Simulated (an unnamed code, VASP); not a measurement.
## Two plane-wave programs on Ni

```
Ni
1.0
     3.92155    0.00000    0.00000
    -1.96078    3.39616    0.00000
     0.00000    0.00000    2.36047
Ni
3
Direct
  0.00000 0.00000 0.00000
  0.33333 0.66667 0.50000
  0.66667 0.33333 0.50000
```

Alike in both runs: task single point; functional RPBE; k mesh 10 × 10 × 15; occupations fermi-dirac, width 0.1 eV; no spin polarisation.

|  | VASP | unnamed code |
| --- | --- | --- |
| version | VASP 6.6.1 | unnamed code |
| potentials or method | VASP PAW PBE potentials, release 64 (Ni) | plane waves (420 eV) with PAW, scalar-relativistic |
| plane-wave cutoff (eV) | 520 | 420 |
| valence electrons in the cell | 30 | 54 |

The unnamed code gave:

```
pressure (GPa)                                  : 17.7
largest component of the traceless stress (GPa) : 0.55
```

Q: Which values does VASP return?

A: Pressure (GPa): 17.6; largest component of the traceless stress (GPa): 0.65.

The two sets of potentials don't hold the same shells in valence.

Caveats: so large a pressure means that the cell lies far from this level's equilibrium, or that cutoff or potentials fall short (VASP); the potentials were made for another functional, which shifts forces and pressure (VASP); the run has no spin polarisation. Spin polarisation is off, so any magnetic state and its effect on volume and gap are missing.
